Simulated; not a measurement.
**HfCdF6: reading a single point**

```xyz
8
Lattice="0.0000 4.2100 4.2100 4.2100 0.0000 4.2100 4.2100 4.2100 0.0000" Properties=species:S:1:pos:R:3 pbc="T T T"
F     4.2100    4.2100    2.0621
F     4.2100    4.2100    6.3578
F     2.0621    4.2100    4.2100
F     6.3578    4.2100    4.2100
F     4.2100    2.0621    4.2100
F     4.2100    6.3578    4.2100
Cd    4.2100    4.2100    4.2100
Hf    0.0000    0.0000    0.0000
```

The numbers come from plane-wave PAW DFT: PBEsol, no spin polarisation, 420 eV, 5×5×5 Γ-centred k points, fermi-dirac occupations (width 0.1 eV). Nothing was relaxed.

(1) Describe some of the short contacts.

(2) Where is the largest force?

(3) What is the band gap?

(4) Is the cell too large or too small?

(5) Which element gives electrons and which takes them?

Origin: a known structure type with other elements, at an estimated volume, so it need not be a known compound. Caveats: the exchange-correlation potential is rough where the density is thin; atoms or cell far from equilibrium.

Answers

(1) F–Hf at 2.06 Å: least valence density 0.68 e/Å³ and ELF 0.21 there. F–Cd at 2.15 Å: least valence density 0.47 e/Å³ and ELF 0.09 there. Both are smooth PAW fields, read partly inside the augmentation spheres.

(2) The largest is on F3 (and as large on other atoms): 1.79 eV/Å, components (-1.79, 0.00, 0.00). It makes 0° with the line to a nearest neighbour, Hf8 at 2.06 Å, pointing towards it.

(3) The gap is 5.78 eV, indirect (the least direct gap found is 6.39 eV).

(4) The pressure is -2.4 GPa (compression positive), so with the atoms held at these fractions the cell would first shrink; the forces are large, so a full relaxation may end otherwise.

(5) Bader charges in e: Hf +2.83, Cd +1.53, F -0.73. In the mean Hf gives up most and F takes most.

The run behind this (8 atoms in its input) took 2.1 min (wall time) on one thread (processor not recorded). Launch command: `dft run input.yaml --threads 1 --pin off --max-ram 2560MiB --backend cpu --events-out ev --progress --plain --runs-dir out`. The program was a development build.
